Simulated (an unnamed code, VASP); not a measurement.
**ZrS2: VASP beside the unnamed code**

Contents of POSCAR:

```
ZrS2
1.0
    4.2754000000      0.0000000000      0.0000000000
   -2.1377000000      3.7026100000      0.0000000000
    0.0000000000      0.0000000000      3.6090000000
Zr S
1 2
Direct
    0.6666700000      0.3333300000      0.5000000000
    0.0000000000      0.0000000000      0.5000000000
    0.3333300000      0.6666700000      0.0000000000
```

INCAR.step1

```
SYSTEM = ZrS2
PREC = Accurate
ENCUT = 520
EDIFF = 1E-5
ISMEAR = -1
SIGMA = 0.05
LREAL = .False.
LASPH = .True.
NELM = 80
ALGO = Normal
ISIF = 2
LWAVE = .True.
GGA = PE
```

Contents of INCAR.step2:

```
SYSTEM = ZrS2
PREC = Accurate
ENCUT = 520
EDIFF = 1E-7
ISMEAR = -1
SIGMA = 0.05
LREAL = .False.
LASPH = .True.
NELM = 80
ALGO = Normal
ISIF = 2
LWAVE = .False.
LCHARG = .False.
GGA = PE
LHFCALC = .True.
HFSCREEN = 0.1
AEXX = 0.25
PRECFOCK = Fast
ISTART = 1
```

File KPOINTS:

```
Automatic mesh
0
Gamma
  4 4 4
  0 0 0
```

input.yaml

```yaml
crystal:
  lattice:
    - [4.2754, 0.0, 0.0]
    - [-2.1377, 3.70261, 0.0]
    - [0.0, 0.0, 3.609]
  atoms:
    - { symbol: Zr, position: [0.66667, 0.33333, 0.5] }
    - { symbol: S, position: [0.0, 0.0, 0.5] }
    - { symbol: S, position: [0.33333, 0.66667, 0.0] }
hamiltonian:
  xc: { exchange: pbe, correlation: pbe, exx: { coeff: 0.25, omega: 0.1 } }
  pseudopotentials: { kind: paw }
kpoints:
  mp_grid: { grid: [4, 4, 4] }
scf:
  occupations: { method: fermi_dirac, width: 0.05 }
output:
  forces: true
  stress: true
  eigenvalues: true
```

The cell was built by a generator and needn't be a form met in nature.

Alike in both runs: task single point; functional HSE(alpha, omega); k mesh 4 × 4 × 4; occupations fermi-dirac, width 0.05 eV; no spin polarisation.

|  | VASP | unnamed code |
| --- | --- | --- |
| version | VASP 6.6.1 | unnamed code |
| potentials or method | VASP PAW PBE potentials, release 64 (Zr_sv, S) | unnamed-code PAW |
| plane-wave cutoff (eV) | 520 | 420 |
| valence electrons in the cell | 24 | 24 |

VASP gave:

```
gap on the k mesh at the Fermi level (eV)       : 0.82
least direct gap on the mesh (eV)               : 0.82
pressure (GPa)                                  : -2.6
largest component of the traceless stress (GPa) : 3.40
```

Problem. Which values does the unnamed code return?

Solution. gap on the k mesh at the Fermi level (eV): 0.79; least direct gap on the mesh (eV): 0.79; pressure (GPa): -2.3; largest component of the traceless stress (GPa): 3.37.

With one functional, cell and mesh, what is left measures potentials, basis and numerics.

Caveats: the k mesh is coarse (spacing up to 0.44 Å⁻¹), so the values aren't converged, least of all with exact exchange; the PAW data sets were made with another functional, which shifts forces and pressure a little (VASP); the PAW data sets come from PBE, with cores solved anew for the run's functional, which leaves a small shift of forces and pressure (unnamed code); the thresholds are loose for stress (unnamed code). A k mesh can miss the band edges.

Cost of the runs:

|  | VASP | unnamed code |
| --- | --- | --- |
| wall time | not given | 18 s |
| run on | 1 core | 2 threads |
| processor | AMD EPYC 9R45 (Zen 5) | AMD EPYC 7R13 (Zen 3) |
| GPUs | none | 1 NVIDIA H100 GPU |
| launch command | `mpirun -np 1 vasp_std > vasp.out` | not recorded |

Each run was timed once on a host shared with other jobs, which can slow it. A run may also have computed things that aren't shown. The unnamed code was a development build.
